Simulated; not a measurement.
GaNi, a known structure type with other elements, at an estimated volume

```
Ni Ga
1.0
     2.91279    0.00000    0.00000
     0.00000    2.91279    0.00000
     0.00000    0.00000    2.91279
Ni Ga
1 1
Direct
  0.00000 0.00000 0.00000
  0.50000 0.50000 0.50000
```

Level: PBE, no spin polarisation; 420 eV; 11×11×11 Γ-centred mesh; fermi-dirac occupations (width 0.1 eV); the program, fixed geometry.

**Question.** What happens at the Fermi level?

**Answer.** It is a metal, with about 0.98 states/eV a cell as the mean within 0.25 eV of the Fermi level, mostly Ni d (61 %) and Ga p (26 %).

**Question.** Is it stable against the elements?

**Answer.** -0.35 eV an atom against the elements' usual phases (free molecules for gases, crystals otherwise, with no correction for O₂ or N₂), so it is bound against them; other compounds may still compete. Relaxing would lower it.

**Question.** How is the charge shared?

**Answer.** Bader charges in e: Ga +0.32, Ni -0.32. In the mean Ga gives up most and Ni takes most.

**Question.** What do density and ELF say about some of the short contacts?

**Answer.** Ni–Ga at 2.52 Å: least valence density 0.30 e/Å³ and ELF 0.31 there. Ni–Ni at 2.91 Å: least valence density 0.21 e/Å³ and ELF 0.27 there. Ga–Ga at 2.91 Å: least valence density 0.21 e/Å³ and ELF 0.35 there. These are pseudo-fields; inside the PAW spheres they differ from the all-electron ones.

Origin: a known structure type with other elements, at an estimated volume, so it need not be a known compound. Caveats: no spin polarisation, so a magnetic state may lie lower.

Cost: the run behind this (2 atoms in its input) took 42 s on one thread (processor not recorded). The program was a development build.
